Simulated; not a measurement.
**Calculated field gradients at the nuclei for K2TeH6SeO10**

The cell is a measured structure from the Crystallography Open Database (COD) whose atoms were relaxed with PBE, the cell held.

```
K Te H Se O
1.0
     5.76800   -3.21350    0.00000
     5.76800    3.21350    0.00000
    -3.81915    0.00000   13.36295
K Te H Se O
4 2 12 2 20
Direct
  0.95477 0.34535 0.63890
  0.65465 0.04523 0.86110
  0.04523 0.65465 0.36110
  0.34535 0.95477 0.13890
  0.00000 0.50000 0.00000
  0.50000 0.00000 0.50000
  0.85933 0.46139 0.13946
  0.53861 0.14067 0.36054
  0.14067 0.53861 0.86054
  0.46139 0.85933 0.63946
  0.09446 0.11827 0.89185
  0.88173 0.90554 0.60815
  0.90554 0.88173 0.10815
  0.11827 0.09446 0.39185
  0.57399 0.61042 0.93153
  0.38958 0.42601 0.56847
  0.42601 0.38958 0.06847
  0.61042 0.57399 0.43153
  0.71333 0.28667 0.25000
  0.28667 0.71333 0.75000
  0.01364 0.45040 0.13542
  0.54960 0.98636 0.36458
  0.98636 0.54960 0.86458
  0.45040 0.01364 0.63542
  0.99012 0.20353 0.94705
  0.79647 0.00988 0.55295
  0.00988 0.79647 0.05295
  0.20353 0.99012 0.44705
  0.65004 0.68663 0.98762
  0.31337 0.34996 0.51238
  0.34996 0.31337 0.01238
  0.68663 0.65004 0.48762
  0.98126 0.25697 0.30002
  0.74303 0.01874 0.19998
  0.01874 0.74303 0.69998
  0.25697 0.98126 0.80002
  0.53016 0.39977 0.33717
  0.60023 0.46984 0.16283
  0.46984 0.60023 0.66283
  0.39977 0.53016 0.83717
```

Sites (sets of like atoms) are named by element and the number of their first atom in this list.

Method: Kohn–Sham DFT, r2SCAN, plane waves and PAW, scalar-relativistic, 500 eV cutoff, Γ-centred 4×4×2 k-points, Fermi–Dirac smearing 0.02 eV.

C_Q = eQV_zz/h, which is 24.18 MHz for Q = 1 b and V_zz = 10²¹ V/m²; η = (V_xx − V_yy)/V_zz. Directions are in the Cartesian axes of the cell vectors above, for the atom listed; none is given where the gradient is under 0.02 or η is above 0.95.

Task: What field gradients does the calculation give at each kind of site?

Result: 

```tsv
site	first atom	first shell	V_zz (10²¹ V/m²)	η	direction of V_zz (x, y, z)
K	1	9 O at 2.78–3.29 Å	1.05	0.30	-0.34 -0.06 0.94
Te	5	6 O at 1.95–1.96 Å	-1.94	0.83	0.79 0.35 0.50
H7	7	1 O at 1.00 Å; also 1 O at 1.79 Å	2.99	0.13	0.84 -0.53 -0.06
H11	11	1 O at 1.01 Å; also 1 O at 1.64 Å	2.57	0.19	-0.31 0.61 0.73
H15	15	1 O at 1.00 Å; also 1 O at 1.71 Å	2.84	0.11	0.66 0.01 0.75
Se	19	4 O at 1.66–1.68 Å	-1.03	0.75	0.77 0.00 0.63
O21	21	1 H at 1.00 Å, 1 Te at 1.96 Å, angle 108°; also 2 K at 2.83–3.11 Å	-13.22	0.78	0.52 0.80 0.30
O25	25	1 H at 1.01 Å, 1 Te at 1.95 Å, angle 107°; also 2 K at 2.83–3.22 Å	-12.87	0.81	-0.12 0.73 -0.67
O29	29	1 H at 1.00 Å, 1 Te at 1.95 Å, angle 112°; also 2 K at 2.85–3.29 Å	-12.78	0.89	0.71 0.32 -0.62
O33	33	1 Se at 1.66 Å; also 1 H at 1.64 Å, 2 K at 2.78–3.19 Å	17.75	0.07	0.70 -0.60 0.40
O37	37	1 Se at 1.68 Å; also 2 H at 1.71–1.79 Å, 1 K at 2.79 Å	17.45	0.10	-0.45 0.54 0.71
```

At H7, H11 and H15 V_zz points along its bond to O (within 1°) in each case. At O33 and O37 V_zz points along its bond to Se (within 2°) in each case.

The largest force is 0.7 eV/Å, so the atoms aren't at the calculated equilibrium and relaxing them would move these values. Without spin–orbit coupling the gradients at and beside Te can be off by some per cent, at some sites by more. The entry's hydrogen positions were far off; the other atoms hardly move on relaxation.

Hardware: 4 threads of Arm Neoverse V1 (aarch64; 8 cores open to the job, memory cap 8.0 GiB, no GPU), a shared host with a load of 0.3 a core. Wall time 73 s, CPU time 4.7 min, peak memory 3.6 GiB.
